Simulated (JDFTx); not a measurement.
## TaP: equation of state with PBE

TaP:

```
Ta P
1.0
     0.00000    2.78673    2.78673
     2.78673    0.00000    2.78673
     2.78673    2.78673    0.00000
Ta P
1 1
Direct
  0.00000 0.00000 0.00000
  0.75000 0.75000 0.75000
```

The cell was built by a generator and needn't be a form met in nature.

| Quantity | Value |
| --- | --- |
| Program | JDFTx 1.7.0 (patched build) |
| Task | equation of state |
| Functional | PBE |
| Potentials or basis | PseudoDojo-SR-PBE-0.5-standard with smoothed tails |
| Cutoff | 789 eV |
| Density cutoff | 6313 eV |
| k mesh | 8 × 8 × 8 |
| Occupations | fermi-dirac, width 0.05 eV |
| Spin | no spin polarisation |

- Equilibrium volume: 21.64 Å³/atom
- Bulk modulus: 120 GPa
- Pressure derivative of the bulk modulus: 4.0

Energy against volume, from the lowest point:
```tsv
volume (Å³/atom)	energy (meV/atom)
20.343	32.32
20.776	13.87
21.209	3.35
21.641	0.00
22.074	3.14
22.507	12.14
22.940	26.46
```

The run has no spin-orbit coupling, so splittings on Ta are missing.
